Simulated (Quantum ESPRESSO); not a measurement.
**NiO2: single point with revPBE+U**

NiO2:

```xyz
3
Lattice="1.3811 0.7974 4.1756 -1.3811 0.7974 4.1756 0.0000 -1.5948 4.1756" Properties=species:S:1:pos:R:3 pbc="T T T"
Ni    0.0000    0.0000    0.0000
O     0.0000    0.0000    3.1568
O     0.0000    0.0000    9.3701
```

The cell was built by a generator and needn't be a form met in nature.

- Program: Quantum ESPRESSO 7.5
- Task: single point
- Functional: revPBE
- Potentials or basis: PseudoDojo 0.4.1 SR PBE standard
- Cutoff: 1333 eV
- Density cutoff: 5333 eV
- k mesh: 8 × 8 × 8
- Occupations: gaussian, width 0.05 eV
- Spin: collinear spin, ferromagnetic start
- Starting moments: [4.0, 0.0, 0.0] μB
- Hubbard terms: Ni d U = 5 eV

- Pressure: 7.9 GPa
- Largest force: 1.073 eV/Å
- Band gap on the k mesh: 0.91 eV, indirect (least direct gap 1.32 eV)
- Net moment: 0.00 μB per cell
- Absolute moment: 0.01 μB per cell
- Valence electrons inside the program's atomic spheres: Ni 15.15; O 5.14

Forces on the atoms (eV/Å):
```
Ni   0.000  0.000  0.000
O    0.000  0.000  1.073
O    0.000  0.000 -1.073
```

Stress tensor (GPa, compression positive):
```
10.15  0.00  0.00
 0.00 10.15  0.00
 0.00  0.00  3.40
```

Levels at points of the mesh, in eV from the valence-band top:
Spin up:
| k point | band 11 | band 12 | band 13 | band 14 | band 15 | band 16 | band 17 | band 18 | band 19 | band 20 |
| --- | --- | --- | --- | --- | --- | --- | --- | --- | --- | --- |
| (0.00, 0.00, 0.00) | -3.57 | -1.74 | -0.71 | -0.71 | -0.01 | 2.11 | 2.11 | 8.43 | 11.56 | 17.97 |
| (0.00, 0.00, -0.50) | -3.30 | -2.89 | -2.11 | -2.05 | -1.86 | 1.43 | 1.91 | 13.12 | 13.97 | 16.52 |
| (0.00, -0.50, -0.50) | -3.29 | -2.68 | -2.41 | -2.31 | -1.47 | 2.04 | 2.21 | 12.13 | 12.82 | 16.35 |
| (-0.50, -0.50, -0.50) | -3.53 | -2.40 | -0.97 | -0.92 | -0.92 | 2.23 | 2.23 | 10.25 | 11.34 | 18.13 |
Spin down:
```tsv
k point	band 12	band 13	band 14	band 15	band 16	band 17	band 18	band 19
(0.00, 0.00, 0.00)	-1.74	-0.70	-0.70	0.00	2.10	2.10	8.43	11.56
(0.00, 0.00, -0.50)	-2.89	-2.10	-2.04	-1.86	1.42	1.90	13.12	13.97
(0.00, -0.50, -0.50)	-2.68	-2.41	-2.31	-1.46	2.03	2.20	12.13	12.82
(-0.50, -0.50, -0.50)	-2.39	-0.96	-0.91	-0.91	2.22	2.22	10.26	11.34
```

Eigenvalues of the final occupation matrices:
| site | spin | trace | eigenvalues |
| --- | --- | --- | --- |
| Ni 1 3d | 1 | 4.10 | 0.56 0.56 0.99 0.99 0.99 |
| Ni 1 3d | 2 | 4.11 | 0.56 0.56 0.99 0.99 0.99 |

It took 5.5 min on 2 MPI ranks on Arm Neoverse V1 (shared host), peak memory 0.42 GiB a rank.

Caveat: the potentials were made for another functional, which shifts forces and pressure; the starting moments collapsed, and a magnetic state may lie lower. A k mesh can miss the band edges.
